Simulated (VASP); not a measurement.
A run of VASP 6.6.1:

File INCAR:

```
ALGO = Fast
EDIFF = 1E-6
EDIFFG = -0.01
ENCUT = 600
GGA = PE
IBRION = 2
ISIF = 3
ISMEAR = 0
LASPH = True
LCHARG = False
LREAL = False
LWAVE = False
NELM = 100
NSW = 100
PREC = Accurate
SIGMA = 0.1
```

Contents of KPOINTS:

```
k-points
0
Gamma
  18 18 18
```

Contents of POSCAR:

```
NbSi
1.0
    0.0000000000      2.5760902383      2.5760902383
    2.5760902383      0.0000000000      2.5760902383
    2.5760902383      2.5760902383      0.0000000000
Nb Si
1 1
Direct
    0.0000000000      0.0000000000      0.0000000000
    0.5000000000      0.5000000000      0.5000000000
```

Potentials or basis: VASP PAW PBE potentials, release 64 (Nb_sv, Si).

Launch:

```console
$ cat potpaw_PBE.64/Nb_sv/POTCAR potpaw_PBE.64/Si/POTCAR > POTCAR
$ mpirun -np 1 vasp_std > vasp.out
```

Hardware: 1 thread of Intel(R) Xeon(R) Platinum 8488C (Sapphire Rapids) (shared host).

Q: How long does it take, and how much memory?

A: Run time: 4 min on 1 thread of Intel(R) Xeon(R) Platinum 8488C (Sapphire Rapids) (shared host), peak memory 0.26 GiB. Counts: scf iterations 49, k points 195, ion steps 3.
